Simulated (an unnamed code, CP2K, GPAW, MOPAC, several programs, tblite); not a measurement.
## ZnSnP2 (ordering on wurtzite) from semi-empirical methods to plane-wave DFT

An ordered 4-atom cell of ZnSnP2 on the wurtzite lattice (P3m1), relaxed with r2SCAN in the unnamed code, was computed with several methods. It is trigonal, P3m1 (No. 156); conventional cell a = 3.989 Å, c = 6.586 Å, 22.69 Å³ an atom. Zn has 4 P at 2.36–2.49 Å; Sn has 4 P at 2.46–2.57 Å; P has 1 Zn at 2.49 Å and 3 Sn at 2.57 Å; P has 3 Zn at 2.36 Å and 1 Sn at 2.46 Å. Values at 0 K without nuclear motion; spin polarisation is off, and the phase may be a hypothetical one.

```yaml
crystal:
  lattice:
    - [3.98876, 0.00000, 0.00000]
    - [-1.99438, 3.45436, 0.00000]
    - [0.00000, 0.00000, 6.58603]
  atoms:
    - { symbol: Zn, position: [0.33333, 0.66667, 0.97443] }
    - { symbol: Sn, position: [0.66667, 0.33333, 0.52431] }
    - { symbol: P, position: [0.33333, 0.66667, 0.35279] }
    - { symbol: P, position: [0.66667, 0.33333, 0.89847] }
```

Gaps and times are for a single point on this cell; volume and bulk modulus come from each method's own relaxation or energy curve at fixed shape, which is too stiff where a cell has free coordinates or axes. Times are rough, from shared hosts (Arm Neoverse N1), and each method has its own mesh and cell size. A double dagger marks a value from a curve with shape and coordinates held. A star marks a curve whose lowest point is an end point. PM6 (MOPAC), PM7 (MOPAC), GFN1-xTB (tblite), GFN2-xTB (tblite) treat a cluster of cells at its zone centre, which samples few k points: where these miss a band edge, the gap comes out too large for that reason alone. Gaps from k meshes are read at a limited set of points (mesh, symmetry points, PBE's band edges), so each method's own least gap may be somewhat smaller. xTB and the PM methods were fitted mostly to molecules, and can miss a solid's gap by electronvolts. Minimal bases can be far off for gaps. d marks a direct gap, i an indirect one (no mark: not told apart), a dash a value that wasn't computed or didn't pass its checks.

```tsv
method	kind	gap (eV)	own volume (Å³/atom)	bulk modulus (GPa)	atoms computed	processor time
light PBE (260 eV and a coarse mesh)	light plane-wave	overlap 0.01	–	–	4	5 s
GFN1-xTB (tblite)	tight binding	0	24.16‡	64‡	72	–
PM7 (MOPAC)	semi-empirical	5.30	24.24‡	129‡	72	–
PM6 (MOPAC)	semi-empirical	4.17	–	–	72	–
PBE/SZV (CP2K)	small basis	overlap 0.01	24.84*‡	64*‡	4	–
GFN2-xTB (tblite)	tight binding	0	23.48‡	46‡	72	–
PBE	semilocal	overlap 0.01	23.30	65‡	4	32 s
PBE/DZVP (CP2K)	small basis	overlap 0.01	23.69‡	63‡	4	–
PBE/single zeta (GPAW)	small basis	overlap 0.01	–	–	4	–
r2SCAN	semilocal	0.01	22.69	72‡	4	84 s
```

Volumes against r2SCAN's: PBE +2.7 %.

With PBE and r2SCAN the bands overlap or touch, or nearly. Semilocal functionals can close a real gap, so this doesn't show a metal; small gaps of other methods may in turn close between the points read or with spin-orbit coupling, and the solid may be a semimetal.

No spin-orbit coupling is included; it can move band edges with weight on the heavy atoms by tenths of an eV.
